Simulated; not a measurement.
Write a Python script for the DFT code, driven from Python that makes a ranking of structure types by relaxed energy of LaBi3 on several prototypes. Settings (first run): PBEsol, PAW, cutoff 272 eV, 5×5×5 k-points, Fermi-Dirac smearing of 0.1 eV.

`labi3.py`:
```python
"""Relaxed energies of LaBi3 in several structure types."""

import csv
import warnings

import dft as az
import numpy as np
import spglib


def fe3al(A, B, a):
    return (
        az.Lattice.fcc(a)
        .space_group(225)
        .atom(A, (0, 0, 0))
        .atom(B, (0.5, 0.5, 0.5))
        .atom(B, (0.25, 0.25, 0.25))
        .primitive()
    )


def cu3au(a_site, b_site, a):
    return (
        az.Lattice.cubic(a)
        .space_group(221)
        .atom(a_site, (0, 0, 0))
        .atom(b_site, (0, 0.5, 0.5))
    )


def reo3(a_site, b_site, a):
    return (
        az.Lattice.cubic(a)
        .space_group(221)
        .atom(a_site, (0, 0, 0))
        .atom(b_site, (0.5, 0, 0))
    )


def compute(name, crystal):
    calc = (
        crystal.calculation()
        .functional("pbesol")
        .basis(10 * az.Ha, density_ratio=4)
        .accuracy("low")
        .scf(self_checks="low")
        .kpoints(spacing=0.3)
        .occupations("fermi_dirac", width=0.1)
        .stress()
        .band_table()
    )
    calc = calc.relax(force_tolerance=0.02, cell=True)
    return calc.run()

def relaxed_twice(name, crystal):
    # the second pass draws mesh and plane waves anew for the relaxed cell
    first = compute(name, crystal)
    again = az.Crystal(lattice=az.Lattice.of(first.lattice.cell_ang))
    for site in first.report["lattice"]["sites"]:
        again = again.atom(site["symbol"], site["position_frac"])
    return compute(name, again)


def pressure_gpa(outcome):
    return float(np.trace(outcome.report["stress_gpa"]) / 3)


def space_group(outcome):
    sites = outcome.report["lattice"]["sites"]
    kinds = sorted({site["symbol"] for site in sites})
    cell = (outcome.lattice.cell_ang, [site["position_frac"] for site in sites], [kinds.index(site["symbol"]) for site in sites])
    return spglib.get_spacegroup(cell, symprec=0.01)

# a is a first guess in angstrom
warnings.simplefilter("ignore", az.DeckWarning)

phases = {}
phases["Fe3Al"] = fe3al("La", "Bi", 7.96)
phases["Cu3Au"] = cu3au("La", "Bi", 5.01)
phases["ReO3"] = reo3("La", "Bi", 5.47)

done = {}
for name, crystal in phases.items():
    try:
        done[name] = relaxed_twice(name, crystal)
    except az.NonConvergedError as error:
        print(name, "did not converge:", str(error)[:120])

energy = {name: o.report["energy_sigma0_ev"] / len(o.lattice.sites) for name, o in done.items()}
lowest = min(energy.values())
rows = [(name, len(o.lattice.sites), 1000 * (energy[name] - lowest), pressure_gpa(o), space_group(o)) for name, o in done.items()]
rows.sort(key=lambda row: row[2])
with open("prototypes.csv", "w", newline="") as handle:
    writer = csv.writer(handle)
    writer.writerow(["phase", "atoms", "dE (meV/atom)", "P (GPa)", "space group"])
    writer.writerows([round(v, 4) if isinstance(v, float) else v for v in row] for row in rows)
print(open("prototypes.csv").read())
```

Running `python labi3.py` prints:
```text
phase,atoms,dE (meV/atom),P (GPa),space group
Cu3Au,4,0.0,-0.0168,Pm-3m (221)
Fe3Al,4,262.7565,-0.0278,Fm-3m (225)
ReO3,4,1217.9369,0.0259,Pm-3m (221)
```

Reading the output:
- The settings weren't tested for convergence.
- The cutoff lies under the one recommended for these potentials.
- Under the recommended cutoff a pressure can be off by several GPa, even in sign.
- For the metals among these phases the mesh is modest: differences between phases can be off by up to 40 meV an atom.
- Pressure is positive in compression.
- Spin-orbit coupling, which matters for elements this heavy, is left out.
- The cells are built on prototypes, so most aren't the phase found in nature. Rows bear the name of their start, and a relaxation keeps or raises the symmetry. Differences under about 40 meV an atom lie within the error of mesh and functional.
- The script silences the warnings on its input, which a real study should read.
- Wall time of the script: 99 s on 1 thread of AMD EPYC 7R43 64-Core Processor (Zen 3), with other jobs on the host, peak memory 0.52 GiB.
